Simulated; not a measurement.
Relaxed sheet of LaN:

```
La N
1.0
     4.02485    0.00000    0.00000
    -2.01243    3.48562    0.00000
     0.00000    0.00000   28.00000
La N
1 1
Direct
  0.33333 0.66667 0.49855
  0.66667 0.33333 0.50145
```

Theory: DFT PBE+D3(BJ), scalar-relativistic, plane waves, PAW. Cutoff 420 eV; k points 12×12×1 on the computed 2-atom cell (Γ-centred); Gaussian smearing, width 0.10 eV; no spin polarisation. No periodic images along c.

Atoms relax at each strain; gaps are the least on the k mesh and, where one was run, the band path; stress is positive in compression; a small gap beside an unstrained semimetal counts as not resolved, since a crossing can lie between the k points. Unstrained, the gap is none (metal or semimetal) and the thickness 0.081 Å.

Under biaxial strain:

```csv
strain (%),ΔE (meV/cell),σxx (N/m),σyy (N/m),gap,thickness (Å)
-4,103.3,3.11,3.11,none (metal or semimetal),0.339
-2,24.9,1.48,1.48,none (metal or semimetal),0.234
+2,31.8,-1.89,-1.89,none (metal or semimetal),0.004
+4,130.3,-3.59,-3.59,not resolved,0.002
+7,?,?,?,?,?
```

Q: Fill in the missing row.

A: ΔE (meV/cell): 388.5, σxx (N/m): -5.63, σyy (N/m): -5.63, gap: not resolved, thickness (Å): 0.001.

Spin-orbit coupling is left out, which matters for the bands of heavy elements. Empty f levels come out too low without a Hubbard U and can form the conduction band's edge or flat bands above it. The sheet is a generated trial structure of the honeycomb type, which may not exist. Gaps are read on the k points sampled, so a band crossing between them can be missed.

The stresses at ±2 % give slopes of 84 (xx) and 84 N/m (yy), which are C11 + C12 and C22 + C12 of the sheet. The energy agrees: (ΔE₊ + ΔE₋)/(ε²·A) with A = 14.03 Å² is 162 N/m, against their sum of 168 N/m.

Wall time of the runs with 2 atoms in the input, where recorded: PBE+D3(BJ) relaxation (5 runs), 25 to 60 s each; PBE+D3(BJ) cell relaxation, 50 s. They ran on 2 threads of Arm Neoverse V1. Launch command: `dft run input.yaml --threads 2 --pin off --max-ram 5632MiB --backend cpu --events-out ev --progress --plain --runs-dir out`. The times give a sense of scale, and aren't a controlled comparison. The hosts were shared, and the program was a development build.
